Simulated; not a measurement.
This guess for In₃O is about to be relaxed.

```cif
data_structure
_symmetry_space_group_name_H-M 'P 1'
_symmetry_Int_Tables_number 1
_cell_length_a 6.3949
_cell_length_b 6.3949
_cell_length_c 4.1260
_cell_angle_alpha 90.000
_cell_angle_beta 90.000
_cell_angle_gamma 90.000
_cell_volume 168.73
loop_
_atom_site_label
_atom_site_type_symbol
_atom_site_fract_x
_atom_site_fract_y
_atom_site_fract_z
_atom_site_occupancy
In1 In 0.72623 0.22623 0.00000 1
In2 In 0.27377 0.77377 0.00000 1
In3 In 0.77377 0.72623 0.00000 1
In4 In 0.22623 0.27377 0.00000 1
In5 In 0.00000 0.00000 0.00000 1
In6 In 0.50000 0.50000 0.00000 1
O1 O 0.00000 0.50000 0.50000 1
O2 O 0.50000 0.00000 0.50000 1
```

Level of theory: DFT PBE, scalar-relativistic, plane waves, PAW. Cutoff 420 eV, Gaussian smearing, Γ-centred meshes. Cell and atoms relax first on a coarse mesh, the cell is then made exact in the group found at 0.06 to 0.08 Å, and last on a converged mesh; the steps can't lower the symmetry of their start. No spin polarisation.

A guess keeps its type if space group and coordination stay and the shape of the cell changes little (axis ratios within about 15 %, angles within 6°); the volume may change.

Question: Does it keep its structure type, or change into something else?

Answer: It doesn't keep its type. The symmetry stays P4/mbm (No. 127). The volume per atom grows by 16.2 %, from 21.1 to 24.5 Å³. The shortest distance goes from 2.27 Å (In–In) to 2.28 Å (In–O). The ratio c/a of the conventional cell changes by a factor of 0.62. Counting neighbours within 15 % of an atom's shortest distance, the start has In 2/4, O 8 and the end In 2/6, O 4. In detail, at the end In on a site of symmetry m2m has 2 O at 2.28 Å and 4 In at 3.01–3.16 Å; In on a site of symmetry 4/m is surrounded by 6 In at 3.01–3.16 Å; O is surrounded by 4 In at 2.28 Å.

```xyz
8
Lattice="7.8730 0.0000 0.0000 0.0000 7.8730 0.0000 0.0000 0.0000 3.1644" Properties=species:S:1:pos:R:3 pbc="T T T"
In    5.0968    1.1603    0.0000
In    2.7763    6.7128    0.0000
In    6.7128    5.0968    0.0000
In    1.1603    2.7763    0.0000
In    0.0000    0.0000    0.0000
In    3.9365    3.9365    0.0000
O     0.0000    3.9365    1.5822
O     3.9365    0.0000    1.5822
```

The last run used a 4×4×10 mesh (in the run's order of axes) for its 8-atom cell and Gaussian smearing of 0.10 eV. A structure relaxed within its symmetry needn't be a true minimum. Another cell of the same search, in Cm, lies 108 meV/atom lower, so this cell isn't the stable form at this level.

In counts of neighbours, a slash parts the counts of unlike sites.

Wall times, where recorded: PBE single point (2 runs, 8 atoms), 15 s each; PBE cell relaxation (3 runs, 4 to 8 atoms), 51 s to 5.2 min each. They ran on one thread of Intel Xeon 6975P-C (Granite Rapids). Launch command: `dft run input.yaml --threads 1 --pin off --max-ram 2560MiB --backend cpu --events-out ev --progress --plain --runs-dir out`. This isn't a like-for-like benchmark. The hosts were shared, and the program was a development build.
